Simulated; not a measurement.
Level of theory: DFT PBE, scalar-relativistic, plane waves, PAW. Cutoff 420 eV, Γ-centred meshes of about 0.25 Å⁻¹ or finer for metals and 0.3 Å⁻¹ for insulators (2π included), Gaussian smearing. Collinear spin where magnetic atoms keep a moment.

Temperature and zero-point effects are left out.

Two relaxed structures of Sr₂NiS₃:

A. (ferromagnetic moments up to 0.2 μB)

```
Sr Ni S
1.0
     4.35794    0.00000    0.00000
     0.00000    4.35794    0.00000
     0.00000    0.00000    7.64117
Sr Ni S
2 1 3
Direct
  0.50000 0.50000 0.26895
  0.50000 0.50000 0.73105
  0.00000 0.00000 0.00000
  0.00000 0.50000 0.00000
  0.50000 0.00000 0.00000
  0.00000 0.00000 0.50000
```

B. (ferromagnetic moments up to 0.2 μB)

```
Sr Ni S
1.0
     2.07830   -7.91526    0.00000
     2.07830    7.91526    0.00000
     0.00000    0.00000    4.38238
Sr Ni S
2 1 3
Direct
  0.13394 0.86606 0.50000
  0.86606 0.13394 0.50000
  0.50000 0.50000 0.00000
  0.35180 0.64819 0.00000
  0.64819 0.35180 0.00000
  0.50000 0.50000 0.50000
```

Question: Which form is favoured at zero pressure, and by what margin per atom?

Answer: B is lower, by 175 meV/atom. A has space group P4/mmm (No. 123), 24.2 Å³/atom and no gap on its mesh; B has space group Cmmm (No. 65), 24.0 Å³/atom and no gap. Counting S atoms around Ni and Sr (those within 1.25 times the shortest such distance or 1.15 times the sum of covalent radii; a plus sign parts nearer from farther groups), A has Sr 4+4, Ni 4 and B has Sr 6, Ni 4. In A, Sr is surrounded by 4 S at 3.00 Å, 1 Sr at 3.53 Å and 4 S at 3.55 Å; around Ni lie 4 S at 2.18 Å, 8 Sr at 3.70 Å and 2 S at 3.82 Å; S on a site of symmetry mmm has 2 Ni at 2.18 Å and 4 Sr at 3.00 Å; 1 more site not described. In B, around Sr lie 6 S at 2.97–3.03 Å; Ni is surrounded by 2 S at 2.19 Å and 2 S at 2.35 Å; S on a site of symmetry m2m has 1 Ni at 2.35 Å and 4 Sr at 3.03 Å; 1 more site not described. Both come from trial cells of a structure search.

No Hubbard U is applied to the 3d shell of Ni. Another magnetic order may lie lower. Cells relaxed within their symmetry can be saddle points.

Of two of the runs behind this (PBE cell relaxation; inputs of 6 atoms), the shorter needed 8.9 min of wall time and the longer 13 min, on one thread of Intel Xeon at 2.5 GHz (Skylake/Cascade Lake). Launch command: `dft run input.yaml --threads 1 --pin off --max-ram 2560MiB --backend cpu --events-out ev --progress --plain --runs-dir out`. The hosts were shared, so the times are rough. The program was a development build.
